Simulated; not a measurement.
The cell of Na₃LaO₃ is invented: random cell by space group and Wyckoff sites (R-3m, No. 166). Lengths were set from tabulated atomic sizes, so they are only a guess.

```cif
data_structure
_symmetry_space_group_name_H-M 'R-3m:H'
_symmetry_Int_Tables_number 166
_cell_length_a 5.8873
_cell_length_b 5.8873
_cell_length_c 13.3488
_cell_angle_alpha 90.000
_cell_angle_beta 90.000
_cell_angle_gamma 120.000
_cell_volume 400.69
loop_
_atom_site_label
_atom_site_type_symbol
_atom_site_symmetry_multiplicity
_atom_site_Wyckoff_symbol
_atom_site_fract_x
_atom_site_fract_y
_atom_site_fract_z
_atom_site_occupancy
Na1 Na 9 d 0.16667 0.33333 0.83333 1
La1 La 3 b 0.33333 0.66667 0.16667 1
O1 O 9 e 0.16667 0.33333 0.33333 1
```

Level of theory: DFT PBE, scalar-relativistic, plane waves, PAW. Cutoff 420 eV, Gaussian smearing, Γ-centred meshes. Cell and atoms relax first on a coarse mesh, the cell is then made exact in the group found at 0.06 to 0.08 Å, and last on a converged mesh; the steps can't lower the symmetry of their start. No spin polarisation.

A guess keeps its type if space group and coordination stay and the shape of the cell changes little (axis ratios within about 15 %, angles within 6°); the volume may change.

**Question.** Does it keep its structure type, or change into something else?

**Answer.** It doesn't keep its type. The symmetry goes from R-3m (No. 166) to Pm-3m (No. 221). The volume per atom shrinks by 12.1 %, from 19.1 to 16.8 Å³. The shortest distance goes from 2.80 Å (La–O and Na–O) to 2.45 Å (La–O and Na–O). Counting neighbours within 15 % of an atom's shortest distance, the start has La 12, Na 10, O 10 and the end La 6, Na 4, O 6. In detail, at the end Na has 4 O at 2.45 Å, 4 La at 3.46 Å and 8 Na at 3.46 Å; La has 6 O at 2.45 Å and 12 Na at 3.46 Å; O is surrounded by 2 La at 2.45 Å and 4 Na at 2.45 Å.

```
Na La O
1.0
     4.89718    0.00000    0.00000
     0.00000    4.89718    0.00000
     0.00000    0.00000    4.89718
Na La O
3 1 3
Direct
  0.00000 0.50000 0.00000
  0.00000 0.00000 0.50000
  0.50000 0.00000 0.00000
  0.50000 0.50000 0.50000
  0.50000 0.00000 0.50000
  0.50000 0.50000 0.00000
  0.00000 0.50000 0.50000
```

Formation energies are uncorrected and refer to the elements' standard structures at the same level (O₂ as a molecule).

**Question.** At what energy does it end?

**Answer.** −2.023 eV/atom. A negative formation energy is needed for stability but isn't enough: competing phases decide.

The last run used a 6×6×6 mesh for its 7-atom cell and Gaussian smearing of 0.02 eV. A later test with randomly moved atoms came back to the same energy, though modes that don't fit the test's cell weren't probed.

Timing: of two of the runs behind this (PBE cell relaxation; inputs of 7 atoms), the shorter took 33 s of wall time and the longer 34 s, on one thread of Intel Xeon at 2.7 GHz. Launch command: `dft run input.yaml --threads 1 --pin off --max-ram 2560MiB --backend cpu --events-out ev --progress --plain --runs-dir out`. The hosts were shared with other jobs. The program was a development build.
